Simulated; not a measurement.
From a trial cell to the properties of LuSb in the antiNiAs structure

Level of theory: DFT, PBE, scalar-relativistic, no spin polarisation; plane waves to 420 eV with PAW datasets, Γ-centred 8×8×6 mesh, 0.05 eV Gaussian smearing; PAW files: the program's generated set soft_2.

This is a trial structure: such lanthanide and actinide compounds mostly take the rock-salt structure.

The start:

```yaml
crystal:
  lattice:
    - [4.53921, 0.00000, 0.00000]
    - [-2.26961, 3.93107, 0.00000]
    - [0.00000, 0.00000, 6.32655]
  atoms:
    - { symbol: Lu, position: [0.33333, 0.66667, 0.25000] }
    - { symbol: Lu, position: [0.66667, 0.33333, 0.75000] }
    - { symbol: Sb, position: [0.00000, 0.00000, 0.00000] }
    - { symbol: Sb, position: [0.00000, 0.00000, 0.50000] }
```

The steps in volume:

```
run  level  k-mesh                    kind  V (Å³/atom)  P (GPa)  E − E(final) (meV/atom)  gap on the mesh (eV)
  1    PBE   8×8×6  cell and atoms relaxed        28.33      0.0                      0.0                 metal
```

The cell is relaxed to zero pressure at this level.

The final structure (symmetry read at 0.01 Å). The structure is hexagonal, space group P6_3/mmc (No. 194). Conventional cell: a = 4.310 Å, b = 4.310 Å, c = 7.044 Å, α = 90.00°, β = 90.00°, γ = 120.00°. Lu (site symmetry -6m2) is surrounded by 6 Sb at 3.05 Å. Sb (site symmetry -3m) has 6 Lu at 3.05 Å as nearest neighbours. (Neighbours are counted to 15 % beyond the shortest distance.)

At the final geometry the gap, band path included, is zero (metallic). The equation of state gives B0 = 57 GPa and B0′ = 5.4. Against the elements' standard states, run alike and uncorrected, the formation energy is -0.81 eV/atom. The runs in the table took roughly 1.6 core-minutes.

**What lies behind the numbers.**

Formal charges Lu³⁺, Sb³⁻ balance and leave closed shells on every ion, yet the run finds no gap: the anions' valence bands overlap the cations' empty bands by 0.5 eV on the mesh. A better functional would shrink the overlap, but with one this large it would likely leave a semimetal or metal.

Bader charges against formal ones: Lu +1.50 (+3), Sb −1.50 (−3). The cations give up 50 % of the formal charge; Bader charges stay under formal ones because the anions' density reaches into the cations' basins, the more so the higher the formal charge and the softer the anion.

For elements this heavy, spin–orbit coupling would shift levels and gaps; it isn't included here.

Hardware for the timed run behind this: 2 threads of Intel Xeon 6975P-C (Granite Rapids). The host was shared, and the program was a development build.
